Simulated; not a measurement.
A trial form of ScAl3N4

All numbers below come from DFT PBE, scalar-relativistic, plane waves, PAW. Cutoff 420 eV, Gaussian smearing, Γ-centred meshes. Cell and atoms relax first on a coarse mesh, the cell is then made exact in the group found at 0.06 to 0.08 Å, and last on a converged mesh; the steps can't lower the symmetry of their start. No spin polarisation.

The guess for ScAl3N4 was proposed by analogy with related compounds (Pmn2_1, No. 31). Its size is a guess.

```
Sc Al N
1.0
     6.45000    0.00000    0.00000
     0.00000    5.58000    0.00000
     0.00000    0.00000    5.10000
Sc Al N
2 6 8
Direct
  0.00000 0.82800 0.00000
  0.50000 0.17200 0.50000
  0.00000 0.15000 0.50000
  0.50000 0.85000 0.00000
  0.24700 0.32600 0.01000
  0.74700 0.67400 0.51000
  0.25300 0.67400 0.51000
  0.75300 0.32600 0.01000
  0.00000 0.14000 0.88500
  0.00000 0.82200 0.37000
  0.24200 0.33000 0.39500
  0.75800 0.33000 0.39500
  0.50000 0.86000 0.38500
  0.50000 0.17800 0.87000
  0.74200 0.67000 0.89500
  0.25800 0.67000 0.89500
```

Energies over the elements count from the elements' standard structures at the same level (N₂ as a molecule), with no fitted energy shifts.

Question: Which structure results?

Answer: The symmetry stays Pmn2_1 (No. 31). The volume per atom stays near 11.5 Å³. The shortest distance goes from 1.84 Å (Sc–N) to 1.89 Å (Al–N). Conventional cell: a = 6.483 Å, b = 5.610 Å, c = 5.065 Å. Sc is surrounded by 4 N at 2.08–2.17 Å, 1 N at 2.90 Å and 12 Al at 3.11–3.25 Å; Al on a site of symmetry m is surrounded by 4 N at 1.89–1.94 Å, 4 Sc at 3.12–3.24 Å, 8 Al at 3.14–3.32 Å and 1 N at 3.16 Å; around Al on a site of symmetry 1 lie 4 N at 1.90–1.95 Å, 4 Sc at 3.11–3.25 Å, 7 Al at 3.12–3.25 Å and 1 N at 3.16 Å; N on a site of symmetry m is surrounded by 3 Al at 1.91 Å and 1 Sc at 2.09 Å; N on a second site of symmetry m is surrounded by 3 Al at 1.94–1.95 Å and 1 Sc at 2.17 Å; 1 more site not described.

```
Sc Al N
1.0
     6.48315    0.00000    0.00000
     0.00000    5.60991    0.00000
     0.00000    0.00000    5.06468
Sc Al N
2 6 8
Direct
  0.00000 0.83657 0.99082
  0.50000 0.16343 0.49082
  0.00000 0.17878 0.50489
  0.50000 0.82122 0.00489
  0.25029 0.33778 0.00451
  0.75029 0.66222 0.50451
  0.24971 0.66222 0.50451
  0.74971 0.33778 0.00451
  0.00000 0.19564 0.88131
  0.00000 0.84138 0.41865
  0.23413 0.34399 0.38015
  0.76587 0.34399 0.38015
  0.50000 0.80436 0.38131
  0.50000 0.15862 0.91865
  0.73413 0.65601 0.88015
  0.26587 0.65601 0.88015
```

Question: Give its energy and gap.

Answer: The formation energy is −1.400 eV/atom. The gap on the 4×4×6 mesh of the 16-atom cell is 3.68 eV.

It lies below the elements, which doesn't yet make it stable against other compounds or structures.

The last run used Gaussian smearing of 0.02 eV. Kohn–Sham gaps at this level usually fall short of measured ones. A later test with randomly moved atoms came back to the same energy, though modes that don't fit the test's cell weren't probed.

Timing: of two of the runs behind this (PBE cell relaxation; inputs of 16 atoms), the shorter needed 25 s of wall time and the longer 71 s, on one thread of Intel Xeon 6975P-C (Granite Rapids). Launch command: `dft run input.yaml --threads 1 --pin off --max-ram 2560MiB --backend cpu --events-out ev --progress --plain --runs-dir out`. The hosts were shared, so the times are rough. The program was a development build.
